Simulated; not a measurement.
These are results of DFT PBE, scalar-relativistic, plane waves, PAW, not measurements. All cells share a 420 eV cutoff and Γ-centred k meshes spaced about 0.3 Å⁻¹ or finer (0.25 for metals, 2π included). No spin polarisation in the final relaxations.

All energies are static (0 K, no zero-point motion). All come from trial cells, and lower structures may exist.

Question: These unrelaxed guesses for Si4Br3 are each relaxed within their symmetry. Order them by the energy at which they end, lowest first.
A.

```
Si Br
1.0
     3.88000    0.00000    0.00000
    -1.94000    3.36018    0.00000
     0.00000    0.00000   28.24000
Si Br
8 6
Cartesian
  0.0000 2.2401 10.3302
  0.0000 0.0000 9.5395
  0.0000 0.0000 18.7005
  1.9400 1.1201 17.9098
  0.0000 2.2401 1.9655
  1.9400 1.1201 26.2745
  0.0000 0.0000 1.1748
  0.0000 0.0000 27.0652
  0.0000 2.2401 12.5696
  0.0000 0.0000 7.3000
  0.0000 0.0000 20.9400
  1.9400 1.1201 15.6704
  0.0000 2.2401 4.1993
  1.9400 1.1201 24.0407
```

B.

```
Si Br
1.0
     7.71924    0.00000    0.00000
    -3.85962    6.68506    0.00000
     0.00000    0.00000    8.16746
Si Br
8 6
Direct
  0.33334 0.16667 0.95200
  0.83333 0.16667 0.95200
  0.83333 0.66666 0.95200
  0.66667 0.33333 0.04800
  0.66666 0.83333 0.04800
  0.16667 0.33334 0.04800
  0.16667 0.83333 0.04800
  0.33333 0.66667 0.95200
  0.33334 0.16667 0.67900
  0.83333 0.16667 0.67900
  0.83333 0.66666 0.67900
  0.66666 0.83333 0.32100
  0.16667 0.33334 0.32100
  0.16667 0.83333 0.32100
```

Answer: A (ends in P-3m1, 0 meV/atom), B (ends in P-3m1, 199 meV/atom).

No dispersion correction is applied, so the spacing and binding between layers, chains or molecules are poorly described (P-3m1 at 28.6 Å³/atom, P-3m1 at 33.0 Å³/atom), and this can change margins and order among such cells. Cells relaxed within their symmetry can be saddle points. Some candidate types were left out of the draw beforehand, so a known form may be missing.

Run times: 4 of the runs behind this (PBE cell relaxation; inputs of 14 atoms) took 36 s to 5.2 min of wall time each, on one thread of Arm Neoverse V2. Launch command: `dft run input.yaml --threads 1 --pin off --max-ram 2560MiB --backend cpu --events-out ev --progress --plain --runs-dir out`. The hosts were shared, so the times are rough. The program was a development build.
